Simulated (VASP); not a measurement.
From an unnamed-code input to VASP: Be2C (strained antifluorite)

Unnamed-code input

```yaml
crystal:
  lattice:
    - [0.0432097128, 2.2036953513, 2.2036953513]
    - [2.2036953513, 0.0432097128, 2.2036953513]
    - [2.2036953513, 2.2036953513, 0.0432097128]
  atoms:
    - { symbol: C, position: [0.0, 0.0, 0.0] }
    - { symbol: Be, position: [0.2510693057, 0.2510693057, 0.2510693057] }
    - { symbol: Be, position: [0.7489306943, 0.7489306943, 0.7489306943] }
kpoints:
  mp_grid: { grid: [10, 10, 10] }
  band_path:
    path:
      - [0.0, 0.0, 0.0]
      - [0.5, 0.0, 0.5]
      - [0.625, 0.25, 0.625]
      - [0.375, 0.375, 0.75]
      - [0.5, 0.5, 0.5]
      - [0.5, 0.25, 0.75]
      - [0.0, 0.5, 0.5]
    npoints: 1
hamiltonian:
  xc: pbe
scf:
  occupations: { method: fermi_dirac, width: 0.02 }
  n_extra_bands: 4
output:
  forces: true
  stress: true
  eigenvalues: true
  write_density: true
  write_potential: true
  elf: true
  volumetric_format: npy
```

Problem. Write VASP inputs for this cell and level of theory.

Solution. 

INCAR

```
SIGMA = 0.02
LASPH = .TRUE.
ENCUT = 520
LELF = .TRUE.
EDIFF = 1E-7
NBANDS = 11
LWAVE = .FALSE.
IBRION = -1
NELM = 120
NSW = 0
GGA = PE
LREAL = .FALSE.
LCHARG = .TRUE.
ISMEAR = -1
PREC = Accurate
ISIF = 2
```

KPOINTS

```
KPOINTS created by Atomic Simulation Environment
0
Gamma
10 10 10
0 0 0
```

KPOINTS_OPT

```
special points
7
Reciprocal
0.0000000000 0.0000000000 0.0000000000 1
0.5000000000 0.0000000000 0.5000000000 1
0.6250000000 0.2500000000 0.6250000000 1
0.3750000000 0.3750000000 0.7500000000 1
0.5000000000 0.5000000000 0.5000000000 1
0.5000000000 0.2500000000 0.7500000000 1
0.0000000000 0.5000000000 0.5000000000 1
```

POSCAR

```
C  Be
 1.0000000000000000
     0.0432097128000000    2.2036953512999999    2.2036953512999999
     2.2036953512999999    0.0432097128000000    2.2036953512999999
     2.2036953512999999    2.2036953512999999    0.0432097128000000
 C   Be
   1   2
Cartesian
  0.0000000000000000 -0.0000000000000000  0.0000000000000000
  1.1174091564443407  1.1174091564443407  1.1174091564443407
  3.3331912589556589  3.3331912589556585  3.3331912589556585
```

VASP ran with the recommended PBE PAW datasets (8 valence electrons in the cell). Other inputs would serve too.

```
                             unnamed       VASP
gap between bands v and c    1.13 eV    1.11 eV
         least direct gap    3.57 eV    3.56 eV
                 pressure   -4.4 GPa   -4.1 GPa
            largest force  0.02 eV/Å  0.02 eV/Å
```

Datasets and cutoffs are each program's own. VASP's cell holds 8 valence electrons and the unnamed code's 8. The unnamed code's stress includes a Pulay correction; VASP's doesn't.

The PBE single point behind this (3 atoms in its input) took 16 s (wall time) on one MPI rank of Intel Xeon Platinum 8488C. Command: `mpirun -np 1 vasp_std`. The host was shared with other jobs, which can slow a run.
